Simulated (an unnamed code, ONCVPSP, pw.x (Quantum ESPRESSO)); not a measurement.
# pw.x on sc As: one setting changed

Potential: optimised norm-conserving Vanderbilt (ONCV), ONCVPSP 4.0.1.1 (patched build), PBE; core [Ar] 3d10, reference 4s1.5 4p3.5; waves: 4s: rc 1.40 bohr, ncon 4, nbas 9, qcut 4.9 1/bohr, 1 projector; 4p: rc 1.90 bohr, ncon 4, nbas 8, qcut 4.9 1/bohr, 2 projectors, debl 1.8 Ha; d scattering state at 0.26 Ha: rc 2.00 bohr, ncon 4, nbas 8, qcut 4.3 1/bohr, 2 projectors, debl 3.4 Ha; local part: polynomial inside 1.14 bohr (lpopt 2, dvloc0 0 Ha); core correction: none.

The reference run (k-mesh 12³, cutoffs 50/200 Ry, Fermi–Dirac 0.01 Ry, mixing_beta 0.4, conv_thr 1e-9, no spin) gives -0.41 GPa at 20.515 Å³/atom, where all-electron LAPW gives -0.24 GPa. This run, with its own iteration cap, changes electron_maxstep to 4, a wrong or extreme entry chosen on purpose.

```
&control
  calculation='scf', prefix='x', pseudo_dir='./', outdir='./tmp', tstress=.true., disk_io='none'
/
&system
  ibrav=0, nat=1, ntyp=1, ecutwfc=50, ecutrho=200, nbnd=9,
  occupations='smearing', smearing='fd', degauss=0.01
/
&electrons
  conv_thr=1e-09, mixing_beta=0.4, electron_maxstep=4
/
ATOMIC_SPECIES
As 1.0 As.UPF
CELL_PARAMETERS angstrom
  2.73751920 0.00000000 0.00000000
  0.00000000 2.73751920 0.00000000
  0.00000000 0.00000000 2.73751920
ATOMIC_POSITIONS crystal
As 0.0000 0.0000 0.0000
K_POINTS automatic
12 12 12 0 0 0
```

```bash
pw.x < As.scf.in > As.scf.out
```

Q: How does the run end?

A: It does not reach self-consistency within its iteration cap.

```
Message from routine setup:
     using ibrav=0 with symmetry is DISCOURAGED, use correct ibrav instead
     lattice parameter (alat)  =       5.1732  a.u.
     unit-cell volume          =     138.4421 (a.u.)^3
     number of electrons       =         5.00
     number of Kohn-Sham states=            9
     kinetic-energy cutoff     =      50.0000  Ry
     charge density cutoff     =     200.0000  Ry
     scf convergence threshold =      1.0E-09
     Exchange-correlation= PBE
     number of k points=    84  Fermi-Dirac smearing, width (Ry)=  0.0100
     iteration #  1     ecut=    50.00 Ry     beta= 0.40
     total energy              =     -12.63127132 Ry
     estimated scf accuracy    <       0.00385658 Ry
     iteration #  2     ecut=    50.00 Ry     beta= 0.40
     total energy              =     -12.63118378 Ry
     estimated scf accuracy    <       0.00115311 Ry
     iteration #  3     ecut=    50.00 Ry     beta= 0.40
     total energy              =     -12.63124035 Ry
     estimated scf accuracy    <       0.00001614 Ry
     iteration #  4     ecut=    50.00 Ry     beta= 0.40
     total energy              =     -12.63124101 Ry
     estimated scf accuracy    <       0.00000012 Ry
     convergence NOT achieved after   4 iterations: stopping
     Message from routine punch:
     Nothing written, as per user request (disk_io='none')
```

The run took about 6.4 s on one core of a shared host (Neoverse-N1, 64 threads, 124 GiB, load 58).

Quantum ESPRESSO was version 7.5.
